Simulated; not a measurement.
The calculation used DFT PBE, scalar-relativistic, plane waves, PAW. All cells share a 420 eV cutoff and Γ-centred k meshes spaced at most about 0.3 Å⁻¹ (2π included). No spin polarisation.

Temperature and zero-point effects are left out.

Two relaxed structures of Be3CdO4:

A.

```
Be Cd O
1.0
     8.65725    0.00000    0.00000
     0.00000    3.95692    2.26186
     0.00000   -3.95692    2.26186
Be Cd O
6 2 8
Direct
  0.50000 0.02761 0.02761
  0.57177 0.32903 0.66218
  0.42823 0.66218 0.32903
  0.00000 0.02761 0.02761
  0.07177 0.66218 0.32903
  0.92823 0.32903 0.66218
  0.75000 0.66039 0.36502
  0.25000 0.36502 0.66039
  0.54133 0.36305 0.03158
  0.45867 0.03158 0.36305
  0.50000 0.68680 0.68680
  0.95867 0.36305 0.03158
  0.04133 0.03158 0.36305
  0.00000 0.68680 0.68680
  0.75000 0.23667 0.53708
  0.25000 0.53708 0.23667
```

B.

```
Be Cd O
1.0
     2.85670    0.00000    0.00000
     0.00000    2.85670    0.00000
     0.00000    0.00000    8.70016
Be Cd O
3 1 4
Direct
  0.50000 0.50000 0.70902
  0.00000 0.00000 0.50000
  0.50000 0.50000 0.29098
  0.00000 0.00000 0.00000
  0.00000 0.50000 0.60413
  0.50000 0.00000 0.81050
  0.50000 0.00000 0.39587
  0.00000 0.50000 0.18950
```

Task: Which would you expect to be lower, and how large is the difference?

Result: A is lower, by 51 meV/atom. A has space group Ama2 (No. 40), 9.7 Å³/atom and a gap of 2.03 eV on its mesh; B has Be and Cd ordered on zinc blende sites, space group P-4m2 (No. 115), 8.9 Å³/atom and a gap of 1.80 eV. Counting O atoms around Be and Cd (those within 1.25 times the shortest such distance or 1.15 times the sum of covalent radii; a slash parts the counts of unlike sites), A has Be 3/4, Cd 6 and B has Be 4, Cd 4. The lower one is the more open, so pressure narrows the difference. In A, around Be on a site of symmetry 2 lie 3 O at 1.54–1.56 Å; Cd is surrounded by 4 O at 2.31–2.43 Å and 2 O at 2.58 Å; O on a site of symmetry 1 has 3 Be at 1.56–1.67 Å and 1 Cd at 2.31 Å; 3 more sites not described. In B, Be on a site of symmetry 2mm is surrounded by 4 O at 1.68–1.69 Å; Cd has 4 O at 2.18 Å; around O on its first site lie 4 Be at 1.69 Å; 2 more sites not described. Origin: A, invented, then shaken at random and relaxed again; B, invented.

Kohn–Sham gaps at this level usually fall short of measured ones. Cells relaxed within their symmetry can be saddle points.
